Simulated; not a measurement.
# G0W0 run on LiRhO₂ (R-3m)

Computed with G0W0@PBE, full frequency by contour deformation, all-electron datasets in plane waves (scalar-relativistic, Gaussian nuclei).

Input:

```json
{
 "crystal": {"lattice": [[1.45715, 0.841286, 4.567667], [-1.45715, 0.841286, 4.567667], [0.0, -1.682572, 4.567667]], "atoms": [{"symbol": "Rh", "position": [0.0, 0.0, 0.0]}, {"symbol": "Li", "position": [0.5, 0.5, 0.5]}, {"symbol": "O", "position": [0.25, 0.25, 0.25]}, {"symbol": "O", "position": [0.75, 0.75, 0.75]}]},
 "basis": {"precision": "f64", "xc_grid": 2},
 "kpoints": {"mp_grid": {"grid": [4, 4, 4], "shift": [0, 0, 0]}},
 "hamiltonian": {"xc": "pbe", "dispersion": "none", "pseudopotentials": {"kind": "all_electron", "nuclear_model": "gaussian"}},
 "magnetization": {"spin_polarized": false},
 "scf": {"lower_state_search": "off", "max_iter": 200, "occupations": {"method": "fixed"}, "convergence": {"dr2_threshold": "1e-10 eV"}},
 "output": {},
 "gw": {"n_empty_bands": 216, "ecut_chi": 200, "ecutfock_ratio": 1, "qp_bands": ["v1", "c1"], "screening": {"model": "contour_deformation"}}
}
```

Linearised quasiparticle energies, zero at the top filled Kohn-Sham level among these points. VB is the top filled band, CB the lowest empty one. Points in brackets are given in fractions of the reciprocal vectors. A dash marks a part that wasn't solved. The wave cutoff came out at 3300 eV.

```
                 k  band  ε_KS (eV)  Σx − Vxc (eV)  Σc (eV)     Z  ε_QP (eV)
                 Γ    VB      -0.66          -5.40     4.63  0.70      -1.20
                 Γ    CB       2.19           5.27        –     –          –
      (0, 0, -0.5)    VB       0.00          -5.25     4.53  0.71      -0.51
(0.25, 0.25, -0.5)    CB       1.47           5.71    -4.60  0.73       2.28
```

The gap (from k = (0, 0, -0.5) to k = (0.25, 0.25, -0.5)) opens from 1.47 eV to 2.79 eV.

The cell is a model at fixed atoms and needn't be the relaxed known crystal. Spin-orbit coupling is left out. The mesh is coarse, so these are values at the stated settings, not converged ones. Band sums or response are cut, so the gap isn't at its basis limit. The gap is read on the mesh, and the crystal's band edges can lie off it.
